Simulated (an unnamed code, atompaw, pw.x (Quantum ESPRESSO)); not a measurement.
**Lu (Z = 71): does the PAW (atompaw) potential hold in the solid?**

```
Element                 : lutetium
Generator               : atompaw 4.2.0.5
Type                    : PAW
Functional              : PBE
Relativity              : scalar-relativistic
Frozen core             : [Kr] 4d10
Valence charge          : 25
Reference configuration : 4f14 5s2 5p6 5d2 6s1 6p0
Partial waves           : 5s (bound); 6s (bound); 5p (bound); 6p (bound, empty); 5d (bound); 5d channel at 1.2 Ry; 4f (bound); 4f channel at -0.3 Ry
Local potential         : bessel scheme, radius 1.60 bohr
Core correction         : smooth core density matched at 1.80 bohr
Augmentation charge     : gaussian compensation charge, radius 1.70 bohr; PAW radius 1.95 bohr; waves and projectors: bloechl
```

Atomic tests: cutoffs needed: 80 Ry and 90 Ry (the cutoffs (Ry, on a coarse ladder) from which the occupation-weighted sum of valence levels, in a spherical-Bessel basis at the reference potential, stays within 10 and 1 mRy of its value at 400 Ry); ghost test: no extra level below or beside the all-electron valence levels (s, p, d, f tested) (spherical-Bessel basis up to 400 Ry, 20 bohr box); lowest eigenvalue of the overlap operator: 0.01 (d channel).

Crystal test: sc Lu in pw.x 7.5, no spin, 10³ k-points, Fermi–Dirac smearing 0.01 Ry, cutoffs 110/900 Ry. The reference is all-electron LAPW (unnamed code) with the same functional, mesh and smearing; V0 and B0 come from Birch–Murnaghan fits to the pressures at five volumes. Errors are pseudo minus all-electron; Δ is the rms difference of the E(V) curves that follow from these fits, minima aligned, over ±6 % about the mean V0. Mesh and smearing are coarse, so the numbers serve the comparison and aren't converged zero-temperature values; the lattice is a test structure that the element need not adopt.

All-electron: a0 = 3.209 Å (V0 = 33.03 Å³/atom), B0 = 28.6 GPa.

Q: How far does the potential miss the all-electron equation of state?

A: mean pressure error (GPa): -0.20; a0 (Å): 3.201; a0 error (%): -0.22; B0 error (%): +0.1; Δ (meV/atom): 1.4.

| V (Å³/atom) | P all-electron (GPa) | P pseudo (GPa) |
| --- | --- | --- |
| 31.439 | 1.52 | 1.30 |
| 32.267 | 0.69 | 0.48 |
| 33.094 | -0.05 | -0.25 |
| 33.921 | -0.73 | -0.91 |
| 34.749 | -1.35 | -1.52 |

Q: At the middle volume, how do free energy and pressure move when the wave cutoff is lowered (ecutrho held at 900 Ry)?

A:

```json
{"cutoff (Ry)": "50", "shift of F (meV/atom)": "+2374.5", "shift of P (GPa)": "-48.89"}
{"cutoff (Ry)": "66", "shift of F (meV/atom)": "+307.1", "shift of P (GPa)": "-8.28"}
{"cutoff (Ry)": "88", "shift of F (meV/atom)": "+16.2", "shift of P (GPa)": "-0.59"}
```

Input at the middle volume:

```
&control
  calculation='scf', prefix='x', pseudo_dir='./', outdir='./tmp', tstress=.true., disk_io='none'
/
&system
  ibrav=0, nat=1, ntyp=1, ecutwfc=110, ecutrho=900, nbnd=21,
  occupations='smearing', smearing='fd', degauss=0.01
/
&electrons
  conv_thr=1e-09, mixing_beta=0.4, electron_maxstep=70
/
ATOMIC_SPECIES
Lu 1.0 Lu.UPF
CELL_PARAMETERS angstrom
  3.21057698 0.00000000 0.00000000
  0.00000000 3.21057698 0.00000000
  0.00000000 0.00000000 3.21057698
ATOMIC_POSITIONS crystal
Lu 0.0000 0.0000 0.0000
K_POINTS automatic
10 10 10 0 0 0
```

```bash
pw.x < Lu.scf.in > Lu.scf.out
```

Lines of the output:

```
Message from routine setup:
     using ibrav=0 with symmetry is DISCOURAGED, use correct ibrav instead
     lattice parameter (alat)  =       6.0671  a.u.
     unit-cell volume          =     223.3294 (a.u.)^3
     number of electrons       =        25.00
     number of Kohn-Sham states=           21
     kinetic-energy cutoff     =     110.0000  Ry
     charge density cutoff     =     900.0000  Ry
     scf convergence threshold =      1.0E-09
     Exchange-correlation= SLA PW PBX PBC
     number of k points=    56  Fermi-Dirac smearing, width (Ry)=  0.0100
     iteration #  1     ecut=   110.00 Ry     beta= 0.40
     total energy              =   -1080.07845287 Ry
     estimated scf accuracy    <       0.07112822 Ry
     iteration #  2     ecut=   110.00 Ry     beta= 0.40
     total energy              =   -1080.08799033 Ry
     estimated scf accuracy    <       0.00788304 Ry
     iteration #  3     ecut=   110.00 Ry     beta= 0.40
     total energy              =   -1080.08829206 Ry
     estimated scf accuracy    <       0.00140390 Ry
     iteration #  4     ecut=   110.00 Ry     beta= 0.40
     total energy              =   -1080.08861577 Ry
     estimated scf accuracy    <       0.00006660 Ry
     iteration #  5     ecut=   110.00 Ry     beta= 0.40
     total energy              =   -1080.08895551 Ry
     estimated scf accuracy    <       0.00007043 Ry
     iteration #  6     ecut=   110.00 Ry     beta= 0.40
     total energy              =   -1080.08884331 Ry
     estimated scf accuracy    <       0.00011310 Ry
     iteration #  7     ecut=   110.00 Ry     beta= 0.40
     total energy              =   -1080.08887839 Ry
     estimated scf accuracy    <       0.00000356 Ry
     iteration #  8     ecut=   110.00 Ry     beta= 0.40
     c_bands:  1 eigenvalues not converged
     total energy              =   -1080.08888702 Ry
     estimated scf accuracy    <       0.00000002 Ry
     iteration #  9     ecut=   110.00 Ry     beta= 0.40
     c_bands:  1 eigenvalues not converged
     c_bands:  1 eigenvalues not converged
     c_bands:  3 eigenvalues not converged
     c_bands:  5 eigenvalues not converged
     c_bands:  1 eigenvalues not converged
     c_bands:  3 eigenvalues not converged
     c_bands:  1 eigenvalues not converged
     [... 8 repeated lines left out ...]
     total energy              =   -1080.08888822 Ry
     estimated scf accuracy    <       0.00000002 Ry
     iteration # 10     ecut=   110.00 Ry     beta= 0.40
     total energy              =   -1080.08888867 Ry
     estimated scf accuracy    <       0.00000005 Ry
     iteration # 11     ecut=   110.00 Ry     beta= 0.40
     total energy              =   -1080.08888853 Ry
     estimated scf accuracy    <       0.00000368 Ry
     iteration # 12     ecut=   110.00 Ry     beta= 0.40
     total energy              =   -1080.08888845 Ry
     estimated scf accuracy    <       0.00000094 Ry
     iteration # 13     ecut=   110.00 Ry     beta= 0.40
     total energy              =   -1080.08888843 Ry
     estimated scf accuracy    <       0.00000021 Ry
     iteration # 14     ecut=   110.00 Ry     beta= 0.40
     total energy              =   -1080.08888842 Ry
     estimated scf accuracy    <       0.00000007 Ry
     iteration # 15     ecut=   110.00 Ry     beta= 0.40
     total energy              =   -1080.08888841 Ry
     estimated scf accuracy    <       0.00000003 Ry
     iteration # 16     ecut=   110.00 Ry     beta= 0.40
     total energy              =   -1080.08888840 Ry
     estimated scf accuracy    <          4.2E-09 Ry
     iteration # 17     ecut=   110.00 Ry     beta= 0.40
     the Fermi energy is    11.4569 ev
!    total energy              =   -1080.08888840 Ry
     estimated scf accuracy    <          1.7E-10 Ry
     smearing contrib. (-TS)   =      -0.00841426 Ry
     convergence has been achieved in  17 iterations
          total   stress  (Ry/bohr**3)                   (kbar)     P=       -2.45
     Message from routine punch:
     Nothing written, as per user request (disk_io='none')
```

The run at the middle volume (56 k-points, 17 iterations) took about 4.6 min on one core of a shared host (Intel(R) Xeon(R) 6975P-C, 192 threads, 756 GiB, load 141).
